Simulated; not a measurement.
# Zn3CdTe4: a bulk modulus from differences

The structure comes from a generated guess, relaxed at this level; another structure or a mixture of phases may lie lower.

These are results of DFT PBE, scalar-relativistic, plane waves, PAW, not measurements. The final run on the 8-atom cell used 420 eV, a Γ-centred 4×4×4 mesh, 0.02 eV smearing and no spin polarisation.

```
Zn Cd Te
1.0
     6.28757    0.00000    0.00000
     0.00000    6.28757    0.00000
     0.00000    0.00000    6.28757
Zn Cd Te
3 1 4
Direct
  0.50000 0.00000 0.00000
  0.00000 0.00000 0.50000
  0.00000 0.50000 0.00000
  0.50000 0.50000 0.50000
  0.75934 0.24066 0.75934
  0.75934 0.75934 0.24066
  0.24066 0.24066 0.24066
  0.24066 0.75934 0.75934
```

The cell was set to several volumes, with shape and atoms relaxed at each where symmetry leaves them free. Pressure is positive in compression, and energies count from the lowest row.

```
row  V (Å³/atom)  P (GPa)  ΔE (meV/atom)  gap on mesh (eV)
  1       27.343     7.13           74.1              1.40
  2       28.275     4.88           39.3              1.27
  3       29.207        ?              ?                 ?
  4       30.139     1.39            4.0              1.01
  5       31.071     0.04            0.0              0.89
  6       32.003    -1.09            3.1              0.77
  7       32.935    -2.05           12.4              0.66
  8       34.178    -3.09           32.4              0.52
```

Question: Find B = −V·ΔP/ΔV from rows 4 and 6 and from rows 1 and 2, and from the two its slope B′ and its value B0 at zero pressure.

Answer: Rows 4 and 6 give −(30.139 + 32.003)/2 × (-1.09 − (1.39))/(32.003 − 30.139) = 41.3 GPa at a mean pressure of 0.15 GPa. Rows 1 and 2 give −(27.343 + 28.275)/2 × (4.88 − (7.13))/(28.275 − 27.343) = 67.1 GPa at a mean pressure of 6.00 GPa. So B′ = (67.1 − 41.3)/(6.00 − (0.15)) = 4.41 and B0 = 41.3 − 4.41 × (0.15) = 40.6 GPa. A third-order Birch–Murnaghan fit to all the energies gives B0 = 40.9 GPa and B′ = 4.7.

Question: Estimate the pressure and energy of row 3.

Answer: From row 5, V0 = 31.071 × (1 + (0.04)/40.6) = 31.102 Å³/atom. Murnaghan's form P = (B0/B′)·[(V0/V)^B′ − 1] gives (40.6/4.41) × [(31.102/29.207)^4.41 − 1] = 2.94 GPa; the computed pressure is 2.98 GPa, so the estimate is off by -0.04 GPa. The work of compression from row 4, with the mean of the two pressures, gives ΔE = 4.0 + (2.94 + 1.39)/2 × (30.139 − 29.207)/160.2 × 1000 = 16.6 meV/atom (1 eV/Å³ = 160.2 GPa); the computed value is 16.6 meV/atom.

Question: Fit the gap against pressure through the other rows and estimate it at the computed pressure of row 3.

Answer: Over the 7 rows the mean pressure is 1.0300 GPa and the mean gap is 0.931 eV. The sums of products of deviations are S_xx = 84.1 and S_xy = 7.104, so the slope is 7.104/84.1 = 0.08447 (r = 0.99, rms misfit 0.04 eV). At 2.98 GPa the line gives 0.931 + (0.08447) × (2.98 − 1.0300) = 1.10 eV. The computed value is 1.14 eV, so the line is off by -0.04 eV, less than the largest miss among the fitted rows (0.06 eV).

Spin–orbit coupling, which can matter for Te, is left out. Kohn–Sham gaps at this level usually fall short of measured ones. The missing spin–orbit coupling can work the other way here. All volumes keep the k mesh of the relaxed cell. A structure relaxed within its symmetry needn't be a true minimum.

Compression both stiffens Zn3CdTe4 and widens its gap, which rises in every listed step from 0.52 to 1.40 eV. In a tetrahedral telluride like this one, the conduction-band edge is probably antibonding between cation s and Te s states, while the valence edge is mainly Te p. Shorter bonds then push the conduction edge up faster than the valence edge. The gap follows volume almost linearly but flattens against pressure, because each further GPa shortens the bonds less as the lattice stiffens. The straight-line fit in pressure therefore misses in a systematic way, falling too low in the middle of the range.

The B0 of about 41 GPa fits a soft, polar-covalent network, but it is lower than the measured moduli of ZnTe and CdTe would suggest for a Zn-rich mixture. PBE's tendency to underbind and overexpand such lattices is the likely cause. Since both binaries leave fourfold coordination under pressure, the smooth curve doesn't show that this structure survives at the most compressed volumes.

Wall times with 8 atoms in the input, where recorded: PBE cell relaxation, 12 s; PBE relaxation (7 runs), 9 to 25 s each. They ran on 4 threads of Arm Neoverse V1. Launch command: `dft run input.yaml --threads 4 --pin off --max-ram 8192MiB --backend cpu --events-out ev --progress --plain --runs-dir out`. The times give a sense of scale, and aren't a controlled comparison. The hosts were shared, so the times are rough. The program was a development build.
